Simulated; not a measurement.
Free-standing sheet of BN (a trial structure of the honeycomb type), relaxed with PBE+D3(BJ):

```
B N
1.0
     2.50883    0.00000    0.00000
    -1.25442    2.17271    0.00000
     0.00000    0.00000   28.00000
B N
1 1
Direct
  0.33333 0.66667 0.50000
  0.66667 0.33333 0.50000
```

Theory: DFT PBE+D3(BJ), scalar-relativistic, plane waves, PAW. Settings: cutoff 420 eV, Γ-centred mesh 12×12×1 on the computed 2-atom cell, Gaussian smearing of 0.02 eV; no spin polarisation. No periodic images along c.

* Band gap on the sampled k points: 4.68 eV
* Least direct gap: 4.68 eV (the gap is direct)
* Ionisation potential from the Kohn-Sham band edge: 5.82 eV
* Electron affinity from the Kohn-Sham band edge: 1.14 eV

Task: What does HSE06+D3(BJ) give at the same atoms (12×12×1 mesh, 420 eV)?

Result: Band gap on the sampled k points 5.68 eV; least direct gap 6.08 eV; ionisation potential from the Kohn-Sham band edge 6.59 eV; electron affinity from the Kohn-Sham band edge 0.91 eV.

Wall-clock times with 2 atoms in the input: PBE+D3(BJ) cell relaxation, 32 s on one thread of Intel Xeon at 2.5 GHz (Skylake/Cascade Lake); HSE06+D3(BJ) single point, 7.7 min on one thread of Arm Neoverse V1. This isn't a like-for-like benchmark. The hosts were shared, so the times are rough. The program was a development build.
